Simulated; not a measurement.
# 4 guesses for Cd2TeO3 and where they end

Level of theory: DFT PBE, scalar-relativistic, plane waves, PAW. Settings: cutoff 420 eV, Γ-centred meshes spaced at most about 0.3 Å⁻¹, and about 0.25 Å⁻¹ or finer for metals (2π included), Gaussian smearing. No spin polarisation in the final relaxations.

Each guess was relaxed in cell and atoms at zero pressure, within the symmetry of its start. Temperature and zero-point effects are left out. Coordination counts O or Te atoms around Cd (for each partner element, those within 1.25 times its shortest distance or 1.15 times the sum of covalent radii, where it is the nearest in units of that sum or under 1.3).

| guess | made from | start group | V start (Å³/atom) | end group | V end (Å³/atom) | coordination at the end | gap on mesh (eV) | E over the lowest end (meV/atom) |
| --- | --- | --- | --- | --- | --- | --- | --- | --- |
| 1 | random cell | P6/mmm | 17.5 | P6/mmm | 15.3 | Cd 6 | 0 | 0 |
| 2 | SmB2Ir3 type | P6/mmm | 17.5 | P6/mmm | 15.7 | Cd 9 | 0 | 248 |
| 3 | CeAl2Ag3 type | Cmmm | 17.7 | Cmmm | 17.1 | Cd 8 | 0 | 213 |
| 4 | Eu2Ge3Au type | P-6m2 | 19.2 | ? | ? | ? | ? | ? |

Guess 4 as it starts:

```cif
data_structure
_symmetry_space_group_name_H-M 'P-6m2'
_symmetry_Int_Tables_number 187
_cell_length_a 4.0584
_cell_length_b 4.0584
_cell_length_c 8.0626
_cell_angle_alpha 90.000
_cell_angle_beta 90.000
_cell_angle_gamma 120.000
_cell_volume 115.00
loop_
_atom_site_label
_atom_site_type_symbol
_atom_site_symmetry_multiplicity
_atom_site_Wyckoff_symbol
_atom_site_fract_x
_atom_site_fract_y
_atom_site_fract_z
_atom_site_occupancy
Cd1 Cd 2 i 0.66667 0.33333 0.24507 1
Te1 Te 1 a 0.00000 0.00000 0.00000 1
O1 O 1 b 0.00000 0.00000 0.50000 1
O2 O 1 c 0.33333 0.66667 0.00000 1
O3 O 1 d 0.33333 0.66667 0.50000 1
```

Question: Fill in the missing row: what does this guess relax into, and where does it rank?

Answer: It ends in space group P-6m2 (No. 187), with a = 3.852 Å, c = 7.663 Å, 16.4 Å³/atom and no gap. It lies 0.58 eV/atom over the lowest end, above guess 2 and so the highest of the set. Counting O or Te atoms around Cd, this end has Cd 9 and the lowest (guess 1) has Cd 6.

```cif
data_structure
_symmetry_space_group_name_H-M 'P-6m2'
_symmetry_Int_Tables_number 187
_cell_length_a 3.8524
_cell_length_b 3.8524
_cell_length_c 7.6627
_cell_angle_alpha 90.000
_cell_angle_beta 90.000
_cell_angle_gamma 120.000
_cell_volume 98.49
loop_
_atom_site_label
_atom_site_type_symbol
_atom_site_symmetry_multiplicity
_atom_site_Wyckoff_symbol
_atom_site_fract_x
_atom_site_fract_y
_atom_site_fract_z
_atom_site_occupancy
Cd1 Cd 2 i 0.66667 0.33333 0.32037 1
Te1 Te 1 a 0.00000 0.00000 0.00000 1
O1 O 1 b 0.00000 0.00000 0.50000 1
O2 O 1 c 0.33333 0.66667 0.00000 1
O3 O 1 d 0.33333 0.66667 0.50000 1
```

Energies over the elements count from the elements' standard structures at the same level (O₂ as a molecule), with no fitted energy shifts.

Question: Is the lowest end bound against the elements?

Answer: Yes: its formation energy is −0.44 eV/atom. A negative formation energy is needed for stability but isn't enough: competing phases decide.

These runs have no spin–orbit coupling, which can matter for Te. The reference form of Te is held partly by dispersion forces, which this level lacks. Cells relaxed within their symmetry can be saddle points. A lower structure may well exist outside this small set. Some candidate types were left out of the draw beforehand, so a known form may be missing.

Timing: 4 of the runs behind this (PBE cell relaxation; inputs of 6 atoms) needed 1.9 to 3.8 min of wall time each, on one thread of Intel Xeon at 2.7 GHz. Launch command: `dft run input.yaml --threads 1 --pin off --max-ram 2560MiB --backend cpu --events-out ev --progress --plain --runs-dir out`. The hosts were shared, so the times are rough. The program was a development build.
